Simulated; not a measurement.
# Energy ranking of Ga2As structures

All numbers below come from an electronic-structure code, DFT PBE, scalar-relativistic, plane waves, PAW. Settings: cutoff 420 eV, Γ-centred meshes spaced at most about 0.3 Å⁻¹, and about 0.25 Å⁻¹ or finer for metals (2π included), Gaussian smearing. No spin polarisation.

Formation energies are uncorrected and refer to the elements' standard structures at the same level.

Temperature and zero-point effects are left out. Only the structures computed here compete, so a lower one can exist. For metals, differences of a few meV/atom aren't resolved. In I4/mmm, Fm-3m, P-6m2, P6/mmm an odd number of electrons in the primitive cell allows no gap without spin; a larger cell or a magnetic state could open one. The reference form of As is held partly by dispersion forces, which this level lacks.

Invented guesses were relaxed alike, and ends that match in structure were merged. ΔE counts from the first row. Coordination counts As atoms around Ga (those within 1.25 times the shortest such distance or 1.15 times the sum of covalent radii; a plus sign parts nearer from farther groups; the shortest distance is added where it is long for a bond; a slash parts the counts of unlike sites). The ends were matched against large subsets of the Crystallography Open Database and the Materials Project, so a missing match doesn't prove that a structure is unreported.

```csv
#,reached from,type and space group,atoms,Å³/atom,coordination,ΔE (meV/atom),gap on mesh (eV),in databases
1,"a relaxed cell, shaken at random and relaxed again",C2/m (No. 12),6,20.5,Ga 1+1/4,0,0.00,no match
2,"a relaxed cell, shaken at random and relaxed again",Aem2 (No. 39),6,20.2,Ga 1+1/4,8,0.00,no match
3,random cell,I4/mmm (No. 139),3,22.7,Ga 4,99,0.00,no match
4,ScH2 type (Fm-3m),"anti-fluorite, Fm-3m (No. 225)",3,23.2,Ga 4,115,0.00,no match
5,random cell,P-6m2 (No. 187),3,22.3,Ga 3/6 from 3.2 Å,180,0.00,no match
6,B2Au type (P6/mmm),P6/mmm (No. 191),3,19.7,Ga 6 from 3.2 Å,190,0.00,no match
7,SrIr2 type (Fd-3m),"cubic Laves (C15), Fd-3m (No. 227)",6,19.8,Ga 6 from 3.2 Å,325,0.00,no match
8,Au2S type (Pn-3m),"cuprite, Pn-3m (No. 224)",6,31.7,Ga 2,628,0.00,no match
```

The lowest: Space group C2/m (No. 12), monoclinic, a = 6.301 Å, b = 5.132 Å, c = 8.011 Å, β = 108.0°. Ga on its first site has 4 As at 2.63–2.67 Å; Ga on its second site has 2 Ga at 2.63 Å, 1 As at 2.68 Å, 1 As at 2.97 Å and 3 Ga at 3.02–3.16 Å; As is surrounded by 5 Ga at 2.63–2.68 Å and 1 Ga at 2.97 Å. Its energy over the elements is −0.03 eV/atom. The formation energy is too near zero to say whether this cell lies below the elements. An observed structure of this formula, if there is one, may be missing.

```yaml
crystal:
  lattice:
    - [3.15045, -2.56611, 0.00000]
    - [3.15045, 2.56611, 0.00000]
    - [-2.48131, 0.00000, 7.61687]
  atoms:
    - { symbol: Ga, position: [0.70927, 0.70927, 0.85558] }
    - { symbol: Ga, position: [0.72133, 0.72133, 0.46394] }
    - { symbol: Ga, position: [0.29073, 0.29073, 0.14442] }
    - { symbol: Ga, position: [0.27867, 0.27867, 0.53605] }
    - { symbol: As, position: [0.90299, 0.90299, 0.20267] }
    - { symbol: As, position: [0.09701, 0.09701, 0.79734] }
```

The second: Space group Aem2 (No. 39), orthorhombic, a = 7.600 Å, b = 5.224 Å, c = 6.096 Å. Around Ga on its first site lie 3 Ga at 2.73–2.80 Å, 1 As at 2.75 Å and 1 As at 3.13 Å; Ga on its second site is surrounded by 4 As at 2.53–2.66 Å and 1 Ga at 2.80 Å; As has 5 Ga at 2.53–2.75 Å and 1 Ga at 3.13 Å. Counting As atoms around Ga, the first and the second both have Ga 1+1/4. Shaken at random and relaxed again, row 4 falls into row 1, 115 meV/atom lower, so it is a saddle point or a shallow minimum. Shaken at random and relaxed again, row 5 falls into row 2, 172 meV/atom lower, so it is a saddle point or a shallow minimum. Cells without such a test can be saddle points.

```xyz
6
Lattice="7.6004 0.0000 0.0000 0.0000 2.6118 3.0481 0.0000 -2.6118 3.0481" Properties=species:S:1:pos:R:3 pbc="T T T"
Ga    4.1999    1.3059    3.5660
Ga    1.2266    1.3059    2.2783
Ga    3.4005   -1.3059    3.5660
Ga    6.3738   -1.3059    2.2783
As    1.3295   -1.3059    1.7627
As    6.2709    1.3059    1.7627
```

Some types were kept out of the candidates beforehand, so the set may lack a known form.
